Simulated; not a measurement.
Suppose NdP₂ takes space group P6/mmm (No. 191), with Nd on 1a; P on 2e.

Method: DFT PBE, scalar-relativistic, plane waves, PAW, and for the lanthanide a 4f-in-core norm-conserving potential. Cutoff 660 eV, Γ-centred mesh, Gaussian smearing, no spin polarisation.

The zero of energy is the elements' standard structures at the same level; no fitted shifts are applied. The references include black phosphorus.

Problem. Which cell and coordinates does it relax to?

Solution.

Space group P6/mmm (No. 191). a = 3.740 Å, b = 3.740 Å, c = 7.504 Å, α = 90.00°, β = 90.00°, γ = 120.00°
```csv
atom,site,symmetry,x,y,z
Nd,1a,6/mmm,0.0000,0.0000,0.0000
P,2e,6mm,0.0000,0.0000,0.3702
```

Nd has 2 P at 2.78 Å; P is surrounded by 1 P at 1.95 Å and 1 Nd at 2.78 Å. Another local minimum with the same sites may exist.

Problem. And its energy and gap?

Solution. The energy over the elements is +0.28 eV/atom and the gap on the 12×12×6 mesh of the 3-atom cell is 0 eV (a metal). The separate elements lie lower, so it is unstable against them.

The last run used Gaussian smearing of 0.10 eV. An odd number of valence electrons (the lanthanide is held trivalent, its 4f shell in the core) allows no gap without spin; another valence of the lanthanide, a larger cell or a magnetic state could open one. The reference form of P is held partly by dispersion forces, which this level lacks. A structure relaxed within its symmetry needn't be a true minimum. Another cell of NdP2 relaxed alike, in P6/mmm, lies 1.09 eV/atom lower, so this cell isn't the stable form at this level.

The lanthanide is trivalent by construction, without f bands, f moments or other valences. The reference runs of the other elements, and any phases without the lanthanide, used 420 eV, which shifts energies against them by under 10 meV/atom. The lanthanide's reference is the lowest of its hcp, dhcp and fcc cells.

Wall-clock times with 3 atoms in the input, where recorded: PBE single point, 9.5 s; PBE cell relaxation (3 runs), 1.9 to 3.7 min each. They ran on one thread of Intel Xeon at 2.5 GHz (Skylake/Cascade Lake). Launch command: `dft run input.yaml --threads 1 --pin off --max-ram 2560MiB --backend cpu --events-out ev --progress --plain --runs-dir out`. Each time covers all that its run computed. The hosts were shared with other jobs. The program was a development build.
